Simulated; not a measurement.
**6 guesses for InTe₄ and where they end**

Theory: DFT PBE, scalar-relativistic, plane waves, PAW. All cells share a 420 eV cutoff and Γ-centred k meshes spaced about 0.3 Å⁻¹ or finer (0.25 for metals, 2π included). No spin polarisation in the final relaxations.

Each guess was relaxed in cell and atoms at zero pressure, within the symmetry of its start. These are static total energies at zero pressure. Coordination counts Te atoms around In (those within 1.25 times the shortest such distance or 1.15 times the sum of covalent radii; a plus sign parts nearer from farther groups; the shortest distance is added where it is long for a bond).

| guess | made from | start group | V start (Å³/atom) | end group | V end (Å³/atom) | coordination at the end | gap on mesh (eV) | E over the lowest end (meV/atom) |
| --- | --- | --- | --- | --- | --- | --- | --- | --- |
| 1 | random cell | Fmmm | 31.4 | Fmmm | 38.4 | In 4+6 from 3.5 Å | 0 | 124 |
| 2 | a cell proposed by chemical analogy | R-3m | 31.2 | R-3m | 32.0 | In 6 | 0 | 0 |
| 3 | random cell | I4/mmm | 33.2 | ? | ? | ? | ? | ? |
| 4 | random cell | P4/nmm | 40.1 | P4/nmm | 38.9 | In 4+4 | 0 | 66 |
| 5 | a cell proposed by chemical analogy | P4/nbm | 31.2 | P4/nbm | 34.7 | In 8 | 0 | 90 |
| 6 | a cell proposed by chemical analogy | P4/mcc | 31.2 | P4/mcc | 33.0 | In 8 | 0 | 79 |

Guess 3 as it starts:

```cif
data_structure
_symmetry_space_group_name_H-M 'I4/mmm'
_symmetry_Int_Tables_number 139
_cell_length_a 6.4278
_cell_length_b 6.4278
_cell_length_c 8.0461
_cell_angle_alpha 90.000
_cell_angle_beta 90.000
_cell_angle_gamma 90.000
_cell_volume 332.44
loop_
_atom_site_label
_atom_site_type_symbol
_atom_site_symmetry_multiplicity
_atom_site_Wyckoff_symbol
_atom_site_fract_x
_atom_site_fract_y
_atom_site_fract_z
_atom_site_occupancy
In1 In 2 a 0.00000 0.00000 0.00000 1
Te1 Te 8 f 0.25000 0.25000 0.25000 1
```

Task: Fill in the missing row: what does this guess relax into, and where does it rank?

Result: It ends in space group I4/mmm (No. 139), with a = 6.147 Å, c = 11.334 Å, 42.8 Å³/atom and no gap. It lies 108 meV/atom over the lowest end, above guess 5 and below guess 1. Counting Te atoms around In, this end has In 8 from 3.6 Å and the lowest (guess 2) has In 6.

```cif
data_structure
_symmetry_space_group_name_H-M 'I4/mmm'
_symmetry_Int_Tables_number 139
_cell_length_a 6.1471
_cell_length_b 6.1471
_cell_length_c 11.3338
_cell_angle_alpha 90.000
_cell_angle_beta 90.000
_cell_angle_gamma 90.000
_cell_volume 428.26
loop_
_atom_site_label
_atom_site_type_symbol
_atom_site_symmetry_multiplicity
_atom_site_Wyckoff_symbol
_atom_site_fract_x
_atom_site_fract_y
_atom_site_fract_z
_atom_site_occupancy
In1 In 2 a 0.00000 0.00000 0.00000 1
Te1 Te 8 f 0.25000 0.25000 0.25000 1
```

The zero of energy is the elements' standard structures at the same level; no fitted shifts are applied.

Task: Is the lowest end bound against the elements?

Result: Yes: its formation energy is −0.08 eV/atom. A negative formation energy is needed for stability but isn't enough: competing phases decide.

For metals, differences of a few meV/atom aren't resolved. No dispersion correction is applied, so the spacing and binding between layers, chains or molecules are poorly described (P4/nbm), and this can change margins and order among such cells. Spin–orbit coupling, which can matter for Te, is left out. In R-3m, I4/mmm, Fmmm an odd number of electrons in the primitive cell allows no gap without spin; a larger cell or a magnetic state could open one. A magnetic state wasn't ruled out in cells without spin, among them R-3m, I4/mmm, Fmmm. The reference form of Te is held partly by dispersion forces, which this level lacks. Cells relaxed within their symmetry can be saddle points. A lower structure may well exist outside this small set. Some structure types and database cells were kept out of the candidates from the start, so a known form may be missing.

Cost: 12 of the runs behind this (PBE cell relaxation; inputs of 5 to 10 atoms) took 33 s to 11 min of wall time each (median 2.8 min), on one thread of Intel Xeon at 2.7 GHz. Launch command: `dft run input.yaml --threads 1 --pin off --max-ram 2560MiB --backend cpu --events-out ev --progress --plain --runs-dir out`. The hosts were shared, and the program was a development build.
